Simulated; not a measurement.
## What a trial cell of SiN relaxes into

Method: DFT PBE, scalar-relativistic, plane waves, PAW. Cutoff 420 eV, Gaussian smearing, Γ-centred meshes. Cell and atoms relax first on a coarse mesh, the cell is then made exact in the group found at 0.06 to 0.08 Å, and last on a converged mesh; the steps can't lower the symmetry of their start. No spin polarisation.

This trial cell of SiN was written down by chemical analogy (R3m, No. 160). Its size is a guess.

```cif
data_structure
_symmetry_space_group_name_H-M 'R3m:H'
_symmetry_Int_Tables_number 160
_cell_length_a 2.9100
_cell_length_b 2.9100
_cell_length_c 19.9500
_cell_angle_alpha 90.000
_cell_angle_beta 90.000
_cell_angle_gamma 120.000
_cell_volume 146.31
loop_
_atom_site_label
_atom_site_type_symbol
_atom_site_symmetry_multiplicity
_atom_site_Wyckoff_symbol
_atom_site_fract_x
_atom_site_fract_y
_atom_site_fract_z
_atom_site_occupancy
Si1 Si 3 a 0.00000 0.00000 0.06000 1
Si2 Si 3 a 0.66667 0.33333 0.27333 1
N1 N 3 a 0.33333 0.66667 0.08767 1
N2 N 3 a 0.00000 0.00000 0.24560 1
```

Energies over the elements count from the elements' standard structures at the same level (N₂ as a molecule), with no fitted energy shifts.

Problem. What does it relax into?

Solution. The symmetry stays R3m (No. 160). The volume per atom grows by 14.3 %, from 12.2 to 13.9 Å³. The shortest distance goes from 1.77 Å (Si–N) to 1.76 Å (Si–N). The ratio c/a of the conventional cell changes by a factor of 1.15. Conventional cell: a = 2.900 Å, c = 22.957 Å. Si on its first site is surrounded by 3 N at 1.76 Å and 1 Si at 2.43 Å; around Si on its second site lie 3 N at 1.76 Å and 1 Si at 2.43 Å; N on its first site has 3 Si at 1.76 Å; N on its second site has 3 Si at 1.76 Å.

```cif
data_structure
_symmetry_space_group_name_H-M 'R3m:H'
_symmetry_Int_Tables_number 160
_cell_length_a 2.8996
_cell_length_b 2.8996
_cell_length_c 22.9571
_cell_angle_alpha 90.000
_cell_angle_beta 90.000
_cell_angle_gamma 120.000
_cell_volume 167.16
loop_
_atom_site_label
_atom_site_type_symbol
_atom_site_symmetry_multiplicity
_atom_site_Wyckoff_symbol
_atom_site_fract_x
_atom_site_fract_y
_atom_site_fract_z
_atom_site_occupancy
Si1 Si 3 a 0.66667 0.33333 0.28042 1
Si2 Si 3 a 0.00000 0.00000 0.05294 1
N1 N 3 a 0.33333 0.66667 0.25612 1
N2 N 3 a 0.66667 0.33333 0.07726 1
```

Problem. Give its energy and gap.

Solution. The energy over the elements is −0.669 eV/atom and the gap on the 12×12×12 mesh of the 4-atom cell is 1.63 eV.

The last run used Gaussian smearing of 0.02 eV. No dispersion correction is applied, so the spacing and binding between layers, chains or molecules are poorly described. Kohn–Sham gaps at this level usually fall short of measured ones. Symmetry constrained the relaxation, so the result can be a saddle point. Another cell of the same search, in Pnnm, lies 145 meV/atom lower, so this cell isn't the stable form at this level.

Timing: 4 of the runs behind this (PBE cell relaxation; inputs of 4 to 8 atoms) needed 61 s to 14 min of wall time each, on one thread of AMD EPYC (Zen 3). Launch command: `dft run input.yaml --threads 1 --pin off --max-ram 2560MiB --backend cpu --events-out ev --progress --plain --runs-dir out`. The hosts were shared, and the program was a development build.
